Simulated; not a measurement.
The system is CrTe.

```
Cr Te
1.0
     3.55919    0.00000    0.00000
     0.00000    3.55919    0.00000
     0.00000    0.00000    3.55919
Cr Te
1 1
Cartesian
  0.0000 0.0000 0.0000
  1.7796 1.7796 1.7796
```

The cell comes from a database or a generator and needn't be the stable form of this composition.

Base run:

| Quantity | Value |
| --- | --- |
| Program | unnamed code |
| Functional | LDA |
| Potentials or basis | built-in PAW |
| Cutoff | 420 eV (not typed: the program's choice for these potentials) |
| k mesh | 6 × 6 × 6 |
| Occupations | fermi-dirac, width 0.05 eV |
| Spin | collinear spin, ferromagnetic start |
| Starting moments | [3.0, 0.0] μB |
| Hubbard terms | Cr d U = 2 eV |

Its results: band gap on the k mesh none (metal or under the smearing width); pressure -4.0 GPa; net moment 4.08 μB per cell; site moments Cr +4.07; Te -0.27 μB.

Q: After a change of settings the same cell gave: band gap on the k mesh none (metal or under the smearing width); pressure 0.2 GPa; net moment 4.23 μB per cell; site moments Cr +4.28; Te -0.33 μB. Which change was it?
A. hubbard terms from Cr d U = 2 eV to Cr d U = 5 eV
B. hubbard terms from Cr d U = 2 eV to Cr d U = 3 eV
C. hubbard terms from Cr d U = 2 eV to none; hubbard projectors from ortho-atomic (the default) to none

A: A.

Caveats: the magnetic or orbital state may not be the lowest; a cell with one magnetic atom can't hold antiferromagnetic order, which such compounds often take; the PAW data sets come from PBE, with cores solved anew for the run's functional, which leaves a small shift of forces and pressure; the U is typed as a test and isn't derived for this compound; the density of states is complete only up to the lowest level of the last band computed.

Runs at the PBE level aren't shown here.

Timing: 7 timed runs behind this (inputs of 2 atoms) needed 1.9 to 2.9 s of wall time each (median 2.6 s), on 2 threads of Arm Neoverse V2. Launch command: `dft run input.yaml --threads 2 --pin off --max-ram 5632MiB --backend cpu --events-out ev --progress --plain --runs-dir out`. The hosts were shared, and the program was a development build.
